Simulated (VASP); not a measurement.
# From VASP inputs to the unnamed code: CaS (rocksalt)

INCAR, step 1 (PBE orbitals to start from)

```
LCHARG = .FALSE.
NELM = 120
EDIFF = 1E-5
GGA = PE
LREAL = .FALSE.
SIGMA = 0.01
ISMEAR = 0
LASPH = .TRUE.
PREC = Accurate
NBANDS = 15
ENCUT = 520
LWAVE = .TRUE.
```

INCAR, step 2

```
LWAVE = .FALSE.
ISMEAR = 0
PREC = Accurate
LCHARG = .FALSE.
ENCUT = 520
SIGMA = 0.01
PRECFOCK = Fast
NBANDS = 15
HFSCREEN = 0.2079
LREAL = .FALSE.
LASPH = .TRUE.
ISTART = 1
LHFCALC = .TRUE.
NSW = 0
ISIF = 2
ALGO = Normal
IBRION = -1
NELM = 120
AEXX = 0.25
EDIFF = 1E-7
GGA = PE
```

KPOINTS

```
KPOINTS created by Atomic Simulation Environment
0
Gamma
6 6 6
0 0 0
```

KPOINTS_OPT

```
special points
6
Reciprocal
0.0000000000 0.0000000000 0.0000000000 1
0.5000000000 0.0000000000 0.5000000000 1
0.5000000000 0.2500000000 0.7500000000 1
0.3750000000 0.3750000000 0.7500000000 1
0.5000000000 0.5000000000 0.5000000000 1
0.6250000000 0.2500000000 0.6250000000 1
```

POSCAR

```
Ca S
 1.0000000000000000
     0.0000000000000000    2.8479451032394798    2.8479451032394798
     2.8479451032394798    0.0000000000000000    2.8479451032394798
     2.8479451032394798    2.8479451032394798    0.0000000000000000
 Ca  S
   1   1
Cartesian
  0.0000000000000000 -0.0000000000000000 -0.0000000000000000
  2.8479451032394798  2.8479451032394798  2.8479451032394798
```

VASP ran with the recommended PBE PAW datasets (16 valence electrons in the cell).

**Question.** Write an unnamed-code input for this cell and level of theory.

**Answer.** 

```yaml
crystal:
  lattice:
    - [0.0, 2.8479451032, 2.8479451032]
    - [2.8479451032, 0.0, 2.8479451032]
    - [2.8479451032, 2.8479451032, 0.0]
  atoms:
    - { symbol: Ca, position: [0.0, 0.0, 0.0] }
    - { symbol: S, position: [0.5, 0.5, 0.5] }
kpoints:
  mp_grid: { grid: [6, 6, 6] }
  band_path:
    path:
      - [0.0, 0.0, 0.0]
      - [0.5, 0.0, 0.5]
      - [0.5, 0.25, 0.75]
      - [0.375, 0.375, 0.75]
      - [0.5, 0.5, 0.5]
      - [0.625, 0.25, 0.625]
    npoints: 1
hamiltonian:
  xc: hse06
scf:
  occupations: { method: fixed }
  n_extra_bands: 4
output:
  forces: true
  stress: true
  eigenvalues: true
```

Other inputs would serve too.

|  | VASP | unnamed code |
| --- | --- | --- |
| gap between bands v and c | 3.40 eV | 3.41 eV |
| least direct gap | 4.31 eV | 4.32 eV |
| pressure | 0.2 GPa | 0.1 GPa |

Datasets and cutoffs are each program's own. VASP's cell holds 16 valence electrons and the unnamed code's 16. The unnamed code's stress includes a Pulay correction; VASP's doesn't.

Time and hardware: the HSE06 single point behind this (2 atoms in its input) took 42 min of wall time on one MPI rank of Intel Xeon Platinum 8488C. Command: `mpirun -np 1 vasp_std`. The host was shared, so the time is rough.
